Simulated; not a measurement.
The calculation used DFT PBE, scalar-relativistic, plane waves, PAW. Cutoff 420 eV, Γ-centred meshes of about 0.25 Å⁻¹ or finer for metals and 0.3 Å⁻¹ for insulators (2π included), Gaussian smearing. No spin polarisation.

All energies are static (0 K, no zero-point motion).

Two forms of HfSiO4 were relaxed alike.

A.

```
CELL_PARAMETERS angstrom
2.73802 -4.10708 0.00000
2.73802 4.10708 0.00000
0.00000 0.00000 6.72287
ATOMIC_POSITIONS crystal
Hf 0.00000 0.00000 0.50000
Hf 0.00000 0.00000 0.00000
Si 0.64897 0.35103 0.75000
Si 0.35103 0.64897 0.25000
O 0.27992 0.21676 0.75000
O 0.78324 0.72008 0.75000
O 0.75840 0.24160 0.94883
O 0.75840 0.24160 0.55117
O 0.21676 0.27992 0.25000
O 0.72008 0.78324 0.25000
O 0.24160 0.75840 0.05117
O 0.24160 0.75840 0.44883
```

B.

```
CELL_PARAMETERS angstrom
6.05248 0.00000 0.00000
0.00000 4.94083 0.00000
0.00000 0.00000 4.78981
ATOMIC_POSITIONS crystal
Hf 0.50000 0.94286 0.80217
Hf 0.00000 0.05714 0.30217
Si 0.50000 0.35368 0.23547
Si 0.00000 0.64632 0.73547
O 0.79039 0.82714 0.59693
O 0.70961 0.17286 0.09693
O 0.29039 0.17286 0.09693
O 0.20961 0.82714 0.59693
O 0.00000 0.34932 0.59765
O 0.50000 0.65068 0.09765
O 0.00000 0.70336 0.06646
O 0.50000 0.29664 0.56646
```

Question: Which is lower in energy, and by how much?

Answer: A is lower, by 7 meV/atom. A has space group Cmcm (No. 63), 12.6 Å³/atom and a gap of 3.19 eV on its mesh; B has space group Pmn2_1 (No. 31), 11.9 Å³/atom and a gap of 4.59 eV. The lower one is the more open, so pressure narrows the difference. In A, around Hf lie 2 O at 2.01 Å and 4 O at 2.18 Å; Si is surrounded by 4 O at 1.61–1.68 Å; O on its first site has 1 Si at 1.68 Å and 2 Hf at 2.18 Å; 1 more site not described. In B, Hf has 6 O at 2.02–2.21 Å and 1 Si at 2.90 Å; Si is surrounded by 4 O at 1.61–1.69 Å and 1 Hf at 2.90 Å; around O on a site of symmetry 1 lie 1 Si at 1.69 Å and 2 Hf at 2.09–2.21 Å; 2 more sites not described. Both come from trial cells of a structure search, whose lowest cell (zircon type, I4_1/amd, 11.1 Å³/atom) lies 132 meV/atom below the lower of the two. The part of the Crystallography Open Database at hand lists HfSiO4 in space group No. 141, which no cell shown has.

These runs have no spin–orbit coupling, which can matter for Hf. Kohn–Sham gaps at this level usually fall short of measured ones. Cells relaxed within their symmetry can be saddle points. Some structure types and database cells were kept out of the candidates from the start, so a known form may be missing.

Timing: 3 of the runs behind this (PBE cell relaxation; inputs of 12 atoms) took 38 s to 3.5 min of wall time each, on one thread of Intel Xeon Platinum 8488C (Sapphire Rapids). Launch command: `dft run input.yaml --threads 1 --pin off --max-ram 2560MiB --backend cpu --events-out ev --progress --plain --runs-dir out`. The hosts were shared, and the program was a development build.
